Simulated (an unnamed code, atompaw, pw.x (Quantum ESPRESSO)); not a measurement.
**From atom to crystal: PAW (atompaw) potential for C**

atompaw 4.2.0.5 input, output lines left out:

```
C 6
GGA-PBE scalarrelativistic loggrid 1500 logderivrange -3 5 201
2 2 0 0 0 0
2 1 2
0 0 0
c
v
v
2
2.80 2.75 2.00 2.00
y
-0.65
n
y
0.8
n
y
0.05
n
bloechl sinc
3 0 ultrasoft
```

Atomic tests: cutoffs needed: 15 Ry and 18 Ry (the cutoffs (Ry, on a coarse ladder) from which the occupation-weighted sum of valence levels, in a spherical-Bessel basis at the reference potential, stays within 10 and 1 mRy of its value at 400 Ry); ghost test: no extra level below or beside the all-electron valence levels (s, p, d, f tested) (spherical-Bessel basis up to 400 Ry, 20 bohr box); lowest eigenvalue of the overlap operator: 0.70 (s channel).

Crystal test: fcc C in pw.x 7.5, no spin, 18³ k-points, Fermi–Dirac smearing 0.01 Ry, cutoffs 40/400 Ry. The reference is all-electron LAPW (unnamed code) with the same functional, mesh and smearing; V0 and B0 come from Birch–Murnaghan fits to the pressures at five volumes. Errors are pseudo minus all-electron; Δ is the rms difference of the E(V) curves that follow from these fits, minima aligned, over ±6 % about the mean V0. Mesh and smearing are coarse, so the numbers serve the comparison and aren't converged zero-temperature values; the lattice is a test structure that the element need not adopt.

| V (Å³/atom) | P all-electron (GPa) | P pseudo (GPa) |
| --- | --- | --- |
| 7.083 | 5.44 | 7.47 |
| 7.270 | 1.19 | 3.01 |
| 7.456 | -2.58 | -0.94 |
| 7.642 | -5.94 | -4.46 |
| 7.829 | -8.92 | -7.57 |

All-electron: a0 = 3.083 Å (V0 = 7.33 Å³/atom), B0 = 151.8 GPa.

Pseudopotential: mean pressure error (GPa): +1.66; a0 (Å): 3.095; a0 error (%): +0.38; B0 error (%): +0.5; Δ (meV/atom): 2.8. The largest radius (2.80 bohr) exceeds half the bond length (2.07 bohr), so the spheres overlap, which is one possible source of error among others.

Problem. At the middle volume, how do free energy and pressure move when the wave cutoff is lowered (ecutrho held at 400 Ry)?

Solution.

```json
{"cutoff (Ry)": "18", "shift of F (meV/atom)": "+5.3", "shift of P (GPa)": "-0.69"}
{"cutoff (Ry)": "24", "shift of F (meV/atom)": "+0.3", "shift of P (GPa)": "-0.02"}
{"cutoff (Ry)": "32", "shift of F (meV/atom)": "+0.0", "shift of P (GPa)": "-0.00"}
```

The run at the middle volume (195 k-points, 7 iterations) took about 7.6 s on one core of a shared host (Intel(R) Xeon(R) Platinum 8488C, 192 threads, 744 GiB, load 80).
